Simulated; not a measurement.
**Candidate structures of BeF2**

Level of theory: DFT, PBE, all-electron LAPW, scalar-relativistic.

Each cell is taken as listed (from a database or a relaxation; residual pressures are under 0.6 GPa and forces under 0.08 eV/Å), on meshes of about 0.2 Å⁻¹ spacing; energies are extrapolated to zero smearing, with no zero-point or thermal terms. Other structures, the observed one among them, may be missing from this set and lie lower. No run is spin-polarised.

Problem. Order the structures by energy per atom, lowest first, and give the differences.
A.
```
Be F
1.0
     2.61169    0.00000    0.00000
    -1.30584    2.26179    0.00000
     0.00000    0.00000    5.24508
Be F
1 2
Direct
  0.00000 0.00000 0.00000
  0.33333 0.66667 0.17238
  0.66667 0.33333 0.82762
```
(CdI2 type, relaxed by us; 16×16×9 mesh on the primitive cell, smearing 0.05 eV, P = 0.0 GPa)
B.
```cif
data_structure
_symmetry_space_group_name_H-M 'Fm-3m'
_symmetry_Int_Tables_number 225
_cell_length_a 4.5703
_cell_length_b 4.5703
_cell_length_c 4.5703
_cell_angle_alpha 90.000
_cell_angle_beta 90.000
_cell_angle_gamma 90.000
_cell_volume 95.46
loop_
_atom_site_label
_atom_site_type_symbol
_atom_site_symmetry_multiplicity
_atom_site_Wyckoff_symbol
_atom_site_fract_x
_atom_site_fract_y
_atom_site_fract_z
_atom_site_occupancy
Be1 Be 4 a 0.00000 0.00000 0.00000 1
F1 F 8 c 0.25000 0.75000 0.75000 1
```
(fluorite type, relaxed by us; 14×14×14 mesh on the primitive cell, smearing 0.05 eV, P = 0.0 GPa)

Solution. A (0 meV/atom), B (590 meV/atom).

Of two timed runs behind this (inputs of 3 atoms), the shorter needed 22 s of wall time and the longer 24 s, on one thread of Intel Xeon Platinum 8259CL (Skylake/Cascade Lake), where recorded. Launch command of the longer: `dft run input.yaml --threads 1 --pin off --max-ram 3072MiB --backend cpu --events-out ev --progress --plain --runs-dir out`. Some hosts were shared, and the program was a development build.
